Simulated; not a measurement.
# B on Pt(110): change of the work function

How does B on the top site change the work function of Pt(110) as the layer fills?

Method: plane-wave DFT, PBE, built-in PAW, in the first sound run; inputs show where later runs differ.

### Step 1. The starting structure

The cell holds 5 atoms: 5 Pt. Its edges and angles: a = 3.920 Å, b = 2.772 Å, c = 23.544 Å, α = 90.0°, β = 90.0°, γ = 90.0°. Vacuum lies along c.

Structure file:

```cif
data_structure
_symmetry_space_group_name_H-M 'P 1'
_symmetry_Int_Tables_number 1
_cell_length_a 3.9200
_cell_length_b 2.7719
_cell_length_c 23.5437
_cell_angle_alpha 90.000
_cell_angle_beta 90.000
_cell_angle_gamma 90.000
_cell_volume 255.82
loop_
_atom_site_label
_atom_site_type_symbol
_atom_site_fract_x
_atom_site_fract_y
_atom_site_fract_z
_atom_site_occupancy
Pt1 Pt 0.00000 0.00000 0.38227 1
Pt2 Pt 0.50000 0.50000 0.44113 1
Pt3 Pt 0.00000 0.00000 0.50000 1
Pt4 Pt 0.50000 0.50000 0.55887 1
Pt5 Pt 0.00000 0.00000 0.61773 1
```

### Step 2. The clean slab

The bare slab comes first, as the zero from which every change is counted. The two lowest layers are held at bulk places and the upper ones relax. The dipole correction removes the false field that a one-sided slab makes across the periodic vacuum, so each face gets a flat vacuum level of its own.

Contents of input.yaml:

```yaml
crystal:
  lattice:
    - [3.92, 0.0, 0.0]
    - [0.0, 2.7718585823, 0.0]
    - [0.0, 0.0, 23.5437171645]
  atoms:
    - { symbol: Pt, position: [0.0, 0.0, 0.3822675891] }
    - { symbol: Pt, position: [0.5, 0.5, 0.4411337946] }
    - { symbol: Pt, position: [0.0, 0.0, 0.5] }
    - { symbol: Pt, position: [0.5, 0.5, 0.5588662054] }
    - { symbol: Pt, position: [0.0, 0.0, 0.6177324109] }
kpoints:
  mp_grid: { grid: [8, 11, 1] }
hamiltonian:
  xc: pbe
scf:
  occupations: { method: fermi_dirac, width: 0.1 }
  convergence: { dr2_threshold: 1.0e-08 }
efield:
  axis: 3
  dipole_correction: true
  ramp_position: 0.97
  ramp_width: 0.06
relax:
  f_tol: 0.02
  max_steps: 60
  constraints: [{ sites: [0, 1] }]
output:
  write_potential: true
  write_density: true
  volumetric_format: npy
```

The run is started by

```bash
dft run input.yaml --threads 4 --pin off --max-ram 12288MiB --backend cpu --events-out ev --progress --plain --runs-dir out
```

Numbers of over 12 decimals in the logs are rounded to 6 here.

The program printed:

```text
Engine: dft, aarch64-unknown-linux-gnu
Pseudopotentials: kind: paw
Pseudopotential: Pt, paw, valence charge 18, recommended cutoff 420 eV (normal), Pt.paw
Functional definition: PBE
  parameter kappa = 0.804
  parameter beta = 0.066725
  exchange = pbe_x(kappa = kappa, mu = beta*pi^2/3)
  correlation = pbe_c(beta = beta)
Crystal: 5 atoms, lattice volume = 255.819 Å³
Basis set: ecut = 420 eV, 4967 PW (Γ), exchange–correlation on 54×40×320 points (8 copies of the dense FFT grid, shifted against one another)
Bands: 54, of which v1, the nominal top of the filled ones, is band 45 counted from 1 (44 counted from 0)
Symmetry: 4 space group operations
k-points: 30 of 88
Non-local potential: Pt, projectors of the file, l = 0: 3, l = 1: 2, l = 2: 2, l = 3: 1
PAW form: soft (Blöchl's): semilocal exchange-correlation on the pseudo side does not see the compensation charge
PAW one-centre angular grid: Pt, 590 points (default); XC on 64 Gauss nodes
Initial density: superposition of atomic densities (neutral atoms: chi_scale 0, normalization atom), corrected by the library's trained network
Initial wavefunctions: pseudopotential atomic-orbital guess
Functional: x = pbe(κ = 0.804, μ = 0.219515), c = pbe(β = 0.066725)
SCF iter   1: F=—  HF=-62612.572172 eV  |F-HF|=—  |Δ(HF+E_count)|=         —  Δρ=7.74e-3  dr2=8.25e-1  ethr=1.77e-3  p=0.000 e·Å  D=1.11e-13 V/Å  ΔV_dip=-0.00 eV  dr2_dipole=1.74e-7  V_vac-E_F(+/−)=4.98/4.98 eV  ⟨swp⟩=7.9  Hψ=7024  notcnv=0  defer=15
efield: sawtooth ramp at fractional position 0.9700 (set: `efield.ramp_position`, or a place that a band, a saddle search or an elastic batch's reference lends), width 0.0600; the density the first Hamiltonian is built on has a dipole p = 0.000 e·Å; the dipole correction subtracts the counter field D = 1.11e-13 V/Å, which shifts the + side's vacuum level by -0.00 eV against the − side's; the planar-averaged density in the ramp window peaks in size at 3.5e-6 e/Å³
preconditioner: auto → LDOS  [metal: Δε(μ)=0.025 eV  Ē_g=6.779 eV  σ=0.100 eV  W_gap=0.06  n_scr=48 (ndim 8)  ℏωp=16.4 eV  f_vac=0.632  D(μ)=9.45/eV (n_scr^D=66)  β→1.0]
SCF iter   2: F=—  HF=-62612.548402 eV  |F-HF|=—  |Δ(HF+E_count)|=   2.38e-2  Δρ=5.53e-3  dr2=1.13e-1  ethr=9.17e-4  p=-0.000 e·Å  D=-4.04e-6 V/Å  ΔV_dip=0.00 eV  dr2_dipole=1.11e-7  V_vac-E_F(+/−)=5.24/5.24 eV  ⟨swp⟩=2.7  Hψ=2103  notcnv=0  defer=29
SCF iter   3: F=—  HF=-62612.540395 eV  |F-HF|=—  |Δ(HF+E_count)|=   8.01e-3  Δρ=2.23e-3  dr2=7.72e-2  ethr=1.25e-4  p=-0.000 e·Å  D=-8.43e-7 V/Å  ΔV_dip=0.00 eV  dr2_dipole=4.25e-8  V_vac-E_F(+/−)=5.20/5.20 eV  ⟨swp⟩=2.0  Hψ=2506  notcnv=0  defer=29
SCF iter   4: F=—  HF=-62612.536052 eV  |F-HF|=—  |Δ(HF+E_count)|=   4.34e-3  Δρ=9.49e-4  dr2=3.77e-3  ethr=8.57e-5  p=0.000 e·Å  D=2.96e-7 V/Å  ΔV_dip=-0.00 eV  dr2_dipole=2.87e-9  V_vac-E_F(+/−)=5.28/5.28 eV  ⟨swp⟩=1.6  Hψ=1648  notcnv=0  defer=29
SCF iter   5: F=—  HF=-62612.536550 eV  |F-HF|=—  |Δ(HF+E_count)|=   4.98e-4  Δρ=3.29e-4  dr2=4.45e-4  ethr=4.18e-6  p=0.000 e·Å  D=3.53e-7 V/Å  ΔV_dip=-0.00 eV  dr2_dipole=3.46e-10  V_vac-E_F(+/−)=5.28/5.28 eV  ⟨swp⟩=2.0  Hψ=2410  notcnv=0  defer=29
SCF iter   6: F=—  HF=-62612.536548 eV  |F-HF|=—  |Δ(HF+E_count)|=   2.15e-6  Δρ=1.62e-4  dr2=1.29e-4  ethr=4.95e-7  p=0.000 e·Å  D=2.34e-7 V/Å  ΔV_dip=-0.00 eV  dr2_dipole=1.52e-11  V_vac-E_F(+/−)=5.28/5.28 eV  ⟨swp⟩=2.0  Hψ=2344  notcnv=0  defer=29
SCF iter   7: F=—  HF=-62612.536542 eV  |F-HF|=—  |Δ(HF+E_count)|=   6.11e-6  Δρ=7.44e-5  dr2=2.59e-5  ethr=1.44e-7  p=0.000 e·Å  D=7.07e-8 V/Å  ΔV_dip=-0.00 eV  dr2_dipole=3.58e-12  V_vac-E_F(+/−)=5.28/5.28 eV  ⟨swp⟩=1.8  Hψ=1866  notcnv=0  defer=29
SCF iter   8: F=—  HF=-62612.536540 eV  |F-HF|=—  |Δ(HF+E_count)|=   2.12e-6  Δρ=1.78e-5  dr2=1.52e-6  ethr=2.88e-8  p=0.000 e·Å  D=5.51e-9 V/Å  ΔV_dip=-0.00 eV  dr2_dipole=1.35e-12  V_vac-E_F(+/−)=5.28/5.28 eV  ⟨swp⟩=2.0  Hψ=2325  notcnv=0  defer=29
SCF iter   9: F=—  HF=-62612.536575 eV  |F-HF|=—  |Δ(HF+E_count)|=   3.56e-5  Δρ=6.86e-6  dr2=2.12e-7  ethr=1.69e-9  p=-0.000 e·Å  D=-1.42e-8 V/Å  ΔV_dip=0.00 eV  dr2_dipole=5.79e-12  V_vac-E_F(+/−)=5.28/5.28 eV  ⟨swp⟩=2.0  Hψ=2417  notcnv=0  defer=29
SCF iter  10: F=—  HF=-62612.536575 eV  |F-HF|=—  |Δ(HF+E_count)|=   1.49e-7  Δρ=2.68e-6  dr2=2.62e-8  ethr=2.35e-10  p=-0.000 e·Å  D=-1.33e-8 V/Å  ΔV_dip=0.00 eV  dr2_dipole=1.23e-12  V_vac-E_F(+/−)=5.28/5.28 eV  ⟨swp⟩=2.0  Hψ=2320  notcnv=0  defer=29
SCF iter  11: F=-62612.536575 eV  HF=-62612.536575 eV  |F-HF|=3.59e-9  |Δ(HF+E_count)|=   3.20e-8  Δρ=6.77e-7  dr2=3.10e-9  ethr=1.11e-11  p=0.000 e·Å  D=2.19e-10 V/Å  ΔV_dip=-0.00 eV  dr2_dipole=1.49e-13  V_vac-E_F(+/−)=5.28/5.28 eV  ⟨swp⟩=10.0  Hψ=11389  notcnv=0
SCF 1 converged in 11 iterations: F = -62612.536575 eV  dr2 = 3.10e-9
  greatest PAW one-centre occupation: 1.000 electrons in one spin orbital (limit 2), on the Pt atom at site 2 (counted from 0), in its partial waves of l = 0
relax step   1: F+E_penalty+E_count = -62612.53657549 eV  Δ(F+E_penalty+E_count) = +0.000e0 eV  max|allowed force component| = 1.234e0 eV/Å  Δτ_max = 0.0000 Å  (11 SCF iters, accepted)
Initial density: handed on by an earlier stage of this run
Initial wavefunctions: those handed on with the density
iter 1 solved again at ethr=1.38e-3 eV; its pass at ethr=3.10e-3 eV (dr2=1.25e0 eV) is discarded
SCF iter   1: F=—  HF=-62612.660515 eV  |F-HF|=—  |Δ(HF+E_count)|=         —  Δρ=1.11e-2  dr2=1.22e0  ethr=1.38e-3  p=-0.000 e·Å  D=-6.94e-7 V/Å  ΔV_dip=0.00 eV  dr2_dipole=2.88e-1  V_vac-E_F(+/−)=5.27/5.27 eV  ⟨swp⟩=1.0  Hψ=6257  notcnv=0  defer=23
efield: sawtooth ramp at fractional position 0.9700 (set: `efield.ramp_position`, or a place that a band, a saddle search or an elastic batch's reference lends), width 0.0600; the density the first Hamiltonian is built on has a dipole p = -0.000 e·Å; the dipole correction subtracts the counter field D = -6.94e-7 V/Å, which shifts the + side's vacuum level by +0.00 eV against the − side's; the planar-averaged density in the ramp window peaks in size at 2.0e-6 e/Å³
preconditioner: auto → LDOS  [metal: Δε(μ)=0.011 eV  Ē_g=6.855 eV  σ=0.100 eV  W_gap=0.03  n_scr=48 (ndim 8)  ℏωp=16.4 eV  f_vac=0.631  D(μ)=9.88/eV (n_scr^D=70)  β→1.0]
SCF iter   2: F=—  HF=-62612.641042 eV  |F-HF|=—  |Δ(HF+E_count)|=   1.95e-2  Δρ=4.08e-3  dr2=5.77e-2  ethr=1.35e-3  p=-0.002 e·Å  D=-1.37e-3 V/Å  ΔV_dip=0.03 eV  dr2_dipole=2.69e-3  V_vac-E_F(+/−)=5.33/5.30 eV  ⟨swp⟩=2.2  Hψ=1938  notcnv=0  defer=23
[...]
SCF iter   3: F=—  HF=-62612.634213 eV  |F-HF|=—  |Δ(HF+E_count)|=   2.20e-4  Δρ=7.54e-4  dr2=4.99e-3  ethr=5.00e-6  p=-0.002 e·Å  D=-1.64e-3 V/Å  ΔV_dip=0.04 eV  dr2_dipole=5.15e-4  V_vac-E_F(+/−)=5.33/5.30 eV  ⟨swp⟩=3.0  Hψ=2950  notcnv=0  defer=30
SCF iter   4: F=—  HF=-62612.633755 eV  |F-HF|=—  |Δ(HF+E_count)|=   4.58e-4  Δρ=1.79e-4  dr2=2.84e-4  ethr=5.00e-6  p=-0.002 e·Å  D=-1.25e-3 V/Å  ΔV_dip=0.03 eV  dr2_dipole=1.21e-6  V_vac-E_F(+/−)=5.32/5.29 eV  ⟨swp⟩=2.0  Hψ=2394  notcnv=0  defer=30
SCF iter   5: F=—  HF=-62612.633742 eV  |F-HF|=—  |Δ(HF+E_count)|=   1.37e-5  Δρ=1.08e-4  dr2=6.85e-5  ethr=3.15e-7  p=-0.002 e·Å  D=-1.35e-3 V/Å  ΔV_dip=0.03 eV  dr2_dipole=2.18e-7  V_vac-E_F(+/−)=5.33/5.29 eV  ⟨swp⟩=2.0  Hψ=2358  notcnv=0  defer=30
SCF iter   6: F=—  HF=-62612.633728 eV  |F-HF|=—  |Δ(HF+E_count)|=   1.31e-5  Δρ=3.85e-5  dr2=1.37e-5  ethr=7.61e-8  p=-0.002 e·Å  D=-1.40e-3 V/Å  ΔV_dip=0.03 eV  dr2_dipole=7.13e-10  V_vac-E_F(+/−)=5.33/5.29 eV  ⟨swp⟩=2.0  Hψ=2303  notcnv=0  defer=30
SCF iter   7: F=—  HF=-62612.633724 eV  |F-HF|=—  |Δ(HF+E_count)|=   3.95e-6  Δρ=1.51e-5  dr2=1.13e-6  ethr=1.52e-8  p=-0.002 e·Å  D=-1.43e-3 V/Å  ΔV_dip=0.03 eV  dr2_dipole=1.60e-8  V_vac-E_F(+/−)=5.33/5.29 eV  ⟨swp⟩=2.0  Hψ=2304  notcnv=0  defer=30
SCF iter   8: F=—  HF=-62612.633768 eV  |F-HF|=—  |Δ(HF+E_count)|=   4.32e-5  Δρ=4.93e-6  dr2=1.65e-7  ethr=1.25e-9  p=-0.002 e·Å  D=-1.42e-3 V/Å  ΔV_dip=0.03 eV  dr2_dipole=9.17e-9  V_vac-E_F(+/−)=5.33/5.29 eV  ⟨swp⟩=2.0  Hψ=2369  notcnv=0  defer=30
SCF iter   9: F=—  HF=-62612.633768 eV  |F-HF|=—  |Δ(HF+E_count)|=   1.22e-7  Δρ=2.54e-6  dr2=3.38e-8  ethr=1.83e-10  p=-0.002 e·Å  D=-1.42e-3 V/Å  ΔV_dip=0.03 eV  dr2_dipole=2.59e-10  V_vac-E_F(+/−)=5.33/5.29 eV  ⟨swp⟩=2.0  Hψ=1976  notcnv=0  defer=30
SCF iter  10: F=-62612.633768 eV  HF=-62612.633768 eV  |F-HF|=9.98e-9  |Δ(HF+E_count)|=   2.86e-8  Δρ=1.11e-6  dr2=6.23e-9  ethr=1.11e-11  p=-0.002 e·Å  D=-1.41e-3 V/Å  ΔV_dip=0.03 eV  dr2_dipole=5.44e-11  V_vac-E_F(+/−)=5.33/5.29 eV  ⟨swp⟩=9.5  Hψ=10758  notcnv=0
SCF 3 converged in 10 iterations: F = -62612.633768 eV  dr2 = 6.23e-9
relax step   3: F+E_penalty+E_count = -62612.63376782 eV  Δ(F+E_penalty+E_count) = -5.569e-3 eV  max|allowed force component| = 3.701e-2 eV/Å  Δτ_max = 0.0269 Å  (10 SCF iters, accepted)
SCF iter   1: F=—  HF=-62612.633891 eV  |F-HF|=—  |Δ(HF+E_count)|=         —  Δρ=3.64e-4  dr2=3.41e-4  ethr=6.49e-5  p=-0.002 e·Å  D=-1.41e-3 V/Å  ΔV_dip=0.03 eV  dr2_dipole=2.34e-5  V_vac-E_F(+/−)=5.33/5.29 eV  ⟨swp⟩=2.0  Hψ=2407  notcnv=0  defer=30
efield: sawtooth ramp at fractional position 0.9700 (set: `efield.ramp_position`, or a place that a band, a saddle search or an elastic batch's reference lends), width 0.0600; the density the first Hamiltonian is built on has a dipole p = -0.002 e·Å; the dipole correction subtracts the counter field D = -1.41e-3 V/Å, which shifts the + side's vacuum level by +0.03 eV against the − side's; the planar-averaged density in the ramp window peaks in size at 1.7e-6 e/Å³
preconditioner: auto → LDOS  [metal: Δε(μ)=0.005 eV  Ē_g=6.853 eV  σ=0.100 eV  W_gap=0.01  n_scr=48 (ndim 8)  ℏωp=16.4 eV  f_vac=0.630  D(μ)=10.04/eV (n_scr^D=70)  β→1.0]
SCF iter   2: F=—  HF=-62612.633885 eV  |F-HF|=—  |Δ(HF+E_count)|=   6.00e-6  Δρ=1.68e-4  dr2=1.53e-4  ethr=3.79e-7  p=-0.002 e·Å  D=-1.31e-3 V/Å  ΔV_dip=0.03 eV  dr2_dipole=2.45e-5  V_vac-E_F(+/−)=5.32/5.29 eV  ⟨swp⟩=2.4  Hψ=3144  notcnv=0  defer=30
SCF iter   3: F=—  HF=-62612.633860 eV  |F-HF|=—  |Δ(HF+E_count)|=   2.50e-5  Δρ=5.55e-5  dr2=2.63e-5  ethr=1.70e-7  p=-0.002 e·Å  D=-1.30e-3 V/Å  ΔV_dip=0.03 eV  dr2_dipole=2.28e-7  V_vac-E_F(+/−)=5.32/5.29 eV  ⟨swp⟩=2.0  Hψ=2617  notcnv=0  defer=30
SCF iter   4: F=—  HF=-62612.633853 eV  |F-HF|=—  |Δ(HF+E_count)|=   7.17e-6  Δρ=2.93e-5  dr2=4.84e-6  ethr=2.93e-8  p=-0.002 e·Å  D=-1.27e-3 V/Å  ΔV_dip=0.03 eV  dr2_dipole=1.99e-9  V_vac-E_F(+/−)=5.32/5.29 eV  ⟨swp⟩=2.0  Hψ=2353  notcnv=0  defer=30
SCF iter   5: F=—  HF=-62612.633894 eV  |F-HF|=—  |Δ(HF+E_count)|=   4.08e-5  Δρ=1.28e-5  dr2=1.59e-6  ethr=5.38e-9  p=-0.002 e·Å  D=-1.25e-3 V/Å  ΔV_dip=0.03 eV  dr2_dipole=1.56e-8  V_vac-E_F(+/−)=5.32/5.29 eV  ⟨swp⟩=1.7  Hψ=1851  notcnv=0  defer=30
SCF iter   6: F=—  HF=-62612.633894 eV  |F-HF|=—  |Δ(HF+E_count)|=   5.12e-7  Δρ=3.72e-6  dr2=9.83e-8  ethr=1.77e-9  p=-0.002 e·Å  D=-1.24e-3 V/Å  ΔV_dip=0.03 eV  dr2_dipole=2.25e-9  V_vac-E_F(+/−)=5.32/5.29 eV  ⟨swp⟩=1.3  Hψ=1625  notcnv=0  defer=30
SCF iter   7: F=-62612.633894 eV  HF=-62612.633894 eV  |F-HF|=6.24e-9  |Δ(HF+E_count)|=   6.65e-8  Δρ=1.10e-6  dr2=7.07e-9  ethr=1.11e-11  p=-0.002 e·Å  D=-1.23e-3 V/Å  ΔV_dip=0.03 eV  dr2_dipole=3.17e-10  V_vac-E_F(+/−)=5.32/5.29 eV  ⟨swp⟩=8.7  Hψ=12315  notcnv=0
SCF 4 converged in 7 iterations: F = -62612.633894 eV  dr2 = 7.07e-9
relax step   4: F+E_penalty+E_count = -62612.63389414 eV  Δ(F+E_penalty+E_count) = -1.263e-4 eV  max|allowed force component| = 1.859e-3 eV/Å  Δτ_max = 0.0074 Å  (7 SCF iters, accepted)
NSCF: frozen V_eff on 30 k-points
the band table was solved once a step of the walk had ended and its energy, with any forces and stress, was formed, with the checks that follow a solve (8523 applications of the Hamiltonian). They found nothing against the state; the energy, forces and stress were not computed again (output.eigenvalues in the input reference)
SCF converged after 7 iterations
Free energy (F): -62612.633894 eV
Harris-Foulkes:  -62612.633894 eV  (|F-HF|=6.24e-9)
Internal energy: -62612.312920 eV  (E = F + TS)
E sigma→0 (E₀):  -62612.473407 eV
Entropy (-TS):   -0.320975 eV (-64.195 meV/atom)
Fermi energy:    3.101517 eV
Dipole field:    D = -0.001256 V/Å  (p = -0.001775 e·Å, saw-weighted, corrected)
Work function:   Φ+ = 5.3228 eV   Φ− = 5.2933 eV
Levels:          The Fermi level and band energies are counted from a zero that moves with the ramp; work functions are not
--- Per-component energies (eV) ---
  E_band       = -2423.957915
  E_kinetic    = 3182.389378
  E_local      = -138371.651199  (includes V_loc(G=0)·N_el)
  E_nonlocal   = 1001.743562
  E_hartree    = 67357.157366
  E_xc         = -1303.893099
  E_vxc        = -1507.130395  (∫ρ·V_xc dr)
  E_paw        = -47270.681356  (= ΣΔE_a)
  E_vpaw       = -1443.646941  (= ΣTr[D̂ρ^β])
  E_aug_tail   = 0.000988  (compensation charges beyond the density's cutoff)
  E_efield     = 0.000001  (sawtooth field / dipole correction)
  E_vefield    = 0.005415  (∫n·V_field dr)
  E_ewald      = 52792.621440
  E_smearing   = -0.320975  (= −TS)
  E_closure    = -0.000000  (closes the sum)
  Σ components = -62612.633894   (vs F -62612.633894, Δ=0.00e0)
--- Forces (eV/Å), atoms counted from 1 ---
  atom   1  Pt     0.00000000     0.00000000     0.67610128
  atom   2  Pt     0.00000000     0.00000000    -0.67901846
  atom   3  Pt     0.00000000     0.00000000     0.00099640
  atom   4  Pt     0.00000000     0.00000000     0.00185936
  atom   5  Pt     0.00000000     0.00000000     0.00004106
  max |Σ_I F_I| component: 2.04e-5 eV/Å
--- Band table (eV; the first three rows and the last of 30) ---
  k-point 0: bands = [... 41 lower, 2.0854, 2.3190, 2.7127, 2.9728, 2.9799, 3.1498, 3.5634, 4.7305, ... 5 higher]
  k-point 1: bands = [... 41 lower, 2.1780, 2.3054, 2.4796, 2.8351, 3.0904, 3.1601, 3.4145, 4.9337, ... 5 higher]
  k-point 2: bands = [... 41 lower, 2.2371, 2.2692, 2.4175, 2.7409, 2.9844, 3.3596, 3.5746, 5.4846, ... 5 higher]
  k-point 29: bands = [... 41 lower, 3.0941, 3.0978, 3.1468, 3.2864, 4.3105, 4.6684, 6.8948, 7.4679, ... 5 higher]
--- Relaxed structure (4 steps of the walk, 4 accepted, 0 SCFs on fresh bases) ---
  F+E_penalty+E_count = -62612.63389414 eV   max|allowed force component| = 1.859e-3 eV/Å
  atoms:
    - { symbol: Pt, position: [0.0, 0.0, 0.3822675891] }
    - { symbol: Pt, position: [0.5, 0.5, 0.4411337946] }
    - { symbol: Pt, position: [0.0, 0.0, 0.501610] }
    - { symbol: Pt, position: [0.5, 0.5, 0.566494] }
    - { symbol: Pt, position: [0.0, 0.0, 0.618665] }
```

The job ended after 39 s (4 threads of Arm Neoverse V1, shared host; peak memory 0.72 GiB; 2.6 min of CPU time).

Step by step:

```
step  energy less that of the first step (eV)  largest force component (eV/Å)
   1                                   0.0000                          1.2338
   2                                  -0.0916                          0.2632
   3                                  -0.0972                          0.0370
   4                                  -0.0973                          0.0019
```

Forces are held to the 4 operations that the run works with; a distortion that breaks them can't arise in this run.

The atoms that moved most (Å):

| atom | dx | dy | dz | length |
| --- | --- | --- | --- | --- |
| Pt4 | 0.000 | 0.000 | 0.180 | 0.180 |
| Pt3 | 0.000 | 0.000 | 0.038 | 0.038 |
| Pt5 | 0.000 | 0.000 | 0.022 | 0.022 |

This step gave:

* energy at zero smearing: -62612.4734 eV
* work function, upper face: 5.323 eV
* work function, lower face: 5.293 eV
* dipole along the normal: -0.001775 e·Å
* step between the vacuum levels: 0.02957 eV

Running mean over 1.386 Å of the planar mean; the ramp of the sawtooth is left out. Electron's electrostatic potential energy less the Fermi level against z:

| z (Å) | electron's electrostatic potential energy less the Fermi level (eV) |
| --- | --- |
| 3 | 5.29 |
| 4 | 5.29 |
| 5 | 5.29 |
| 6 | 5.27 |
| 7 | 4.98 |
| 8 | 0.278 |
| 9 | -10.2 |
| 10 | -11.8 |
| 11 | -11.7 |
| 12 | -11.1 |
| 13 | -11.2 |
| 14 | -13.6 |
| 15 | -6.86 |
| 16 | 3.73 |
| 17 | 5.23 |
| 18 | 5.32 |
| 19 | 5.32 |
| 20 | 5.32 |

The relaxation took 4 steps and lowered the energy by 0.097 eV; the largest force on the free atoms ends at 0.0019 eV/Å.

The work function of the upper face is 5.32 eV.

[end of part 1 of 4]

[Logs are printed without paths, hosts, clocks, repeated set-up lines and the standing remarks that a program may print on its own settings, such as how far it seeks lower states.]

[Hosts, paths, dates, database ids (printed as entryN), source tags and the programs' standing remarks are cut or masked in the printed files.]

[Maps of the electrostatic potential energy from the program leave out the sawtooth potential of an applied field or a dipole correction, so their vacuum need not be flat; planar profiles and work functions include it.]
